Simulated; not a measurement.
## O started midway between two neighbours in β-Si3N4, 43 atoms, charge 0 (first site at 0.266, 0.368, 0.500 in fractions of the cell)

All numbers come from an electronic-structure code (PAW, plane waves, no spin–orbit coupling) at the single k point (¼, ¼, ¼) without its symmetry partners. The atoms were relaxed with PBEsol in a fixed cell; other functionals are single points on those atoms unless said otherwise. The valence top and gap of the host come from its small cell on a dense mesh, with the band extrema sought between the mesh points, lined up by the mean potential, PBEsol gap 4.19 eV, HSE06 gap 5.76 eV, r²SCAN gap 4.98 eV.

Cell: a = 7.625 Å, b = 7.625 Å, c = 8.731 Å, α = 90.00°, β = 90.00°, γ = 120.00°.

Nearest atoms after relaxation, from the placed atom (for vacancies from the middle of the vacant sites): N at 1.44 Å, Si at 1.65 Å, Si at 2.29 Å, N at 2.43 Å, N at 2.46 Å, Si at 2.46 Å, Si at 2.49 Å, N at 2.54 Å.

Chemical potentials μ are those of reference phases of the elements at zero temperature by the same functional (the usual solids, diamond for C, grey Sn, and the molecules H2, N2, O2, F2, Cl2, Br2 and S8).

| functional | E(defect) − E(host) − Σ nμ + q·E_VBM (eV) | monopole (eV) | alignment (eV) | formation energy at E_F = VBM (eV) | moment (μB) | wall time, shared host |
| --- | --- | --- | --- | --- | --- | --- |
| PBEsol | 2.05 | 0.00 | 0.00 | 2.05 | 0 (no spin) | 14 s on NVIDIA H100 (relaxation) |

Estimate the formation energy and moment that HSE06 gives on these atoms.

2.37 eV at E_F = VBM, moment 0 (no spin). r²SCAN gives 2.34 eV.

r²SCAN one-electron levels near the gap (the ten most localised at most), from the host's valence top:

| level (eV) | spin | filling | atoms sharing it | element of the atom with most weight |
| --- | --- | --- | --- | --- |
| -0.26 | both | 2.00 | 9.1 | N |

All elements are taken at their own reference at once; growth conditions shift these energies, within the limits that competing phases set.

One k point and a cell of this size can leave errors of several tenths of an eV in such numbers.
